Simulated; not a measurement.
# CdI2-type TiS₂

Level of theory: DFT, r²SCAN, scalar-relativistic, no spin polarisation; plane waves to 500 eV with PAW datasets, Γ-centred 12×12×6 mesh, 0.05 eV Gaussian smearing; PAW files: the program's generated set soft_2.

```
Ti S
1.0
     3.42494    0.00000    0.00000
    -1.71247    2.96609    0.00000
     0.00000    0.00000    5.96632
Ti S
1 2
Direct
  0.00000 0.00000 0.00000
  0.33333 0.66667 0.23493
  0.66667 0.33333 0.76507
```

The compound is reported in the structure type of the start.

The cell is relaxed to zero pressure at this level.

The cell has space group P-3m1 (read at 0.01 Å). In it the stress is 0.02, 0.02, -0.01, 0.00, 0.00, 0.00 GPa and the largest force component 0.001 eV/Å. Each change below starts from this cell, without further relaxation. Stress is in GPa, positive in compression, in the order xx, yy, zz, yz, xz, xy; energies are counted from the cell above.

One atom was moved along a Cartesian axis, and these forces appeared. Which atom, and about how far?
```tsv
atom	Fx (eV/Å)	Fy	Fz
Ti1	0.000	-0.285	-0.031
S2	0.000	0.200	0.106
S3	0.000	0.085	-0.075
```

Atom 1 (Ti) is moved by 0.12 Å along y; the energy changes by 14.0 meV per cell.

What stress follows from an engineering strain of -2 % in xy, atoms carried along?

0.05, 0.06, 0.01, -0.02, -0.35, 1.25 GPa; the energy changes by 4.8 meV per cell. The gap on the mesh goes from 0.22 eV to 0.14 eV (close to the smearing width).
| atom | Fx (eV/Å) | Fy | Fz |
| --- | --- | --- | --- |
| Ti1 | 0.000 | 0.000 | 0.000 |
| S2 | -0.045 | -0.002 | 0.002 |
| S3 | 0.045 | 0.002 | -0.002 |
The change of the stress over the strain gives a clamped-atom stiffness of about 63 GPa for this component.
In a harmonic crystal the energy would rise by V(½Cε² − σ₀ε), with σ₀ the stress of the unstrained cell, = 4.7 meV, which matches.

All atoms and the cell are disturbed at random:
```xyz
3
Lattice="3.4309 -0.0253 0.0192 -1.7374 2.9493 -0.0279 0.0334 -0.0368 6.0290" Properties=species:S:1:pos:R:3 pbc="T T T"
Ti    0.0539   -0.0139   -0.0280
S    -0.0375    1.9773    1.3294
S     1.7106    0.9238    4.7189
```
Give the energy change, the stress and the forces.

128.1 meV per cell; stress 4.76, 6.14, 7.74, -0.09, -1.47, 1.60 GPa. The gap on the mesh goes from 0.22 eV to 0.48 eV.
```tsv
atom	Fx (eV/Å)	Fy	Fz
Ti1	-0.382	0.057	0.745
S2	-0.023	-0.044	0.812
S3	0.404	-0.013	-1.557
```

The structure is built of weakly bound layers, and this functional has no dispersion term, so their spacing and all that hangs on it (volume, the soft elastic constants, low modes, dielectric constants) are poorly given.

The forces and stresses mainly reflect the stiff Ti–S bonding within a layer. When Ti moves along y, the sulfur atoms feel unequal forces, 0.200 and 0.085 eV/Å. Inversion symmetry would make these equal in a harmonic crystal, so the response is already clearly anharmonic: the bond being shortened stiffens while the opposite one weakens. The random distortion puts the cell under compression although its volume hardly changes, because the sulfur planes are pushed towards Ti and the S–Ti–S layer is flattened. The outward forces on sulfur show the same thing.

The gap separates mainly S 3p from Ti 3d states. Its widening to 0.48 eV probably comes from stronger p–d antibonding repulsion in the flattened layer, though the other distortions applied at the same time can't be separated out. Under in-plane shear, the opposing sulfur forces imply that internal relaxation would lower the stiffness below 63 GPa. The small gap of the relaxed cell doesn't settle whether TiS₂ is a semimetal or a semiconductor, since p–d overlap is sensitive to layer spacing.

Time and hardware: 4 timed runs behind this (r2SCAN single point; inputs of 3 atoms) took 16 to 35 s of wall time each, on 4 threads of Arm Neoverse V1. Launch command: `dft run input.yaml --threads 4 --pin off --max-ram 7168MiB --backend cpu --events-out ev --progress --plain --runs-dir out`. The hosts were shared, so the times are rough. The program was a development build.
